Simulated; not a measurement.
# TeW: start and end of a relaxation

This trial cell of TeW was written down by chemical analogy (P4/nmm, No. 129). Its size is a guess.

POSCAR.start

```
Te W
1.0
     3.90000    0.00000    0.00000
     0.00000    3.90000    0.00000
     0.00000    0.00000    6.50000
Te W
2 2
Cartesian
  1.9500 0.0000 4.6800
  0.0000 1.9500 1.8200
  1.9500 1.9500 0.0000
  0.0000 0.0000 0.0000
```

Level of theory: DFT PBE, scalar-relativistic, plane waves, PAW. Cutoff 420 eV, Gaussian smearing, Γ-centred meshes. Cell and atoms relax first on a coarse mesh, the cell is then made exact in the group found at 0.06 to 0.08 Å, and last on a converged mesh; the steps can't lower the symmetry of their start. No spin polarisation.

POSCAR.end

```
Te W
1.0
     3.90263    0.00000    0.00000
     0.00000    3.90263    0.00000
     0.00000    0.00000    7.50339
Te W
2 2
Direct
  0.50000 0.00000 0.73830
  0.00000 0.50000 0.26170
  0.50000 0.50000 0.00000
  0.00000 0.00000 0.00000
```

The symmetry stays P4/nmm (No. 129). The volume per atom grows by 15.6 %, from 24.7 to 28.6 Å³. The shortest distance goes from 2.67 Å (Te–W) to 2.76 Å (W–W). The ratio c/a of the conventional cell changes by a factor of 1.15.

* Volume per atom: 28.6 Å³
* Density: 9.1 g/cm³
* Formation energy: +0.27 eV/atom
* Gap on the 10×10×6 mesh of the 4-atom cell: 0 eV (a metal)

Formation energies are uncorrected and refer to the elements' standard structures at the same level. A positive value: parting into the elements would lower its energy.

The last run used Gaussian smearing of 0.10 eV. Weakly bound directions are ill-defined at this level, which has no dispersion term. These runs have no spin–orbit coupling, which can matter for Te and W. The reference form of Te is held partly by dispersion forces, which this level lacks. Symmetry constrained the relaxation, so the result can be a saddle point. Another cell of the same search, in P6_3/m, lies 0.31 eV/atom lower, so this cell isn't the stable form at this level.

Time and hardware: 3 of the runs behind this (PBE cell relaxation; inputs of 4 to 12 atoms) took 11 s to 6.2 min of wall time each, on one thread of Intel Xeon 6975P-C (Granite Rapids). Launch command: `dft run input.yaml --threads 1 --pin off --max-ram 2560MiB --backend cpu --events-out ev --progress --plain --runs-dir out`. The hosts were shared, so the times are rough. The program was a development build.
